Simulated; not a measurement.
All numbers below come from DFT PBE, scalar-relativistic, plane waves, PAW. Settings: cutoff 420 eV, Γ-centred meshes spaced at most about 0.3 Å⁻¹, and about 0.25 Å⁻¹ or finer for metals (2π included), Gaussian smearing. No spin polarisation in the final relaxations.

These are static total energies at zero pressure.

Two relaxed structures of Si3S2:

A.

```xyz
5
Lattice="3.4543 0.0000 0.0000 -1.7272 2.9915 0.0000 0.0000 0.0000 10.1312" Properties=species:S:1:pos:R:3 pbc="T T T"
Si    1.7272    0.9972    4.5257
Si    0.0000    1.9944    5.6055
Si    0.0000    0.0000    0.0000
S     1.7272    0.9972    8.8413
S     0.0000    1.9944    1.2900
```

B.

```xyz
5
Lattice="-2.4438 2.4438 3.6993 2.4438 -2.4438 3.6993 2.4438 2.4438 -3.6993" Properties=species:S:1:pos:R:3 pbc="T T T"
Si    0.0000    0.0000    2.5403
Si    0.0000    0.0000    4.8583
Si    0.0000    0.0000    0.0000
S     0.0000    2.4438    0.0000
S     2.4438    0.0000    0.0000
```

**Question.** Which form is favoured at zero pressure, and by what margin per atom?

**Answer.** A is lower, by 261 meV/atom. A has space group P-3m1 (No. 164), 20.9 Å³/atom and no gap on its mesh; B has space group I4/mmm (No. 139), 17.7 Å³/atom and no gap. Counting S atoms around Si (those within 1.25 times the shortest such distance or 1.15 times the sum of covalent radii; a plus sign parts nearer from farther groups; the shortest distance is added where it is long for a bond; a slash parts the counts of unlike sites), A has Si 3+1 from 3.8 Å/6 and B has Si 4/4 from 2.7 Å. A holds Si–Si nets (shortest 2.27 Å); B holds Si–Si chains (shortest 2.32 Å). Even the lower one lies +0.08 eV/atom against the reference forms of the elements (uncorrected), so neither is stable at this level. In A, around Si on a site of symmetry 3m lie 3 Si at 2.27 Å; Si on a site of symmetry -3m is surrounded by 6 S at 2.38 Å; S is surrounded by 3 Si at 2.38 Å. In B, around Si on a site of symmetry 4mm lie 1 Si at 2.32 Å, 1 Si at 2.54 Å and 4 S at 2.70 Å; Si on a site of symmetry 4/mmm has 4 S at 2.44 Å and 2 Si at 2.54 Å; S is surrounded by 2 Si at 2.44 Å and 4 Si at 2.70 Å. Both come from invented guesses. A third cell relaxed alike, in R-3m, lies 20 meV/atom below the lower of the two.

Weakly bound directions are ill-defined at this level, which has no dispersion term (P-3m1), and this can change margins and order among such cells. Cells relaxed within their symmetry can be saddle points.

Cost: 3 of the runs behind this (PBE cell relaxation; inputs of 5 atoms) took 2.3 to 5.3 min of wall time each, on one thread of AMD EPYC (Zen 3). Launch command: `dft run input.yaml --threads 1 --pin off --max-ram 2560MiB --backend cpu --events-out ev --progress --plain --runs-dir out`. The hosts were shared with other jobs. The program was a development build.
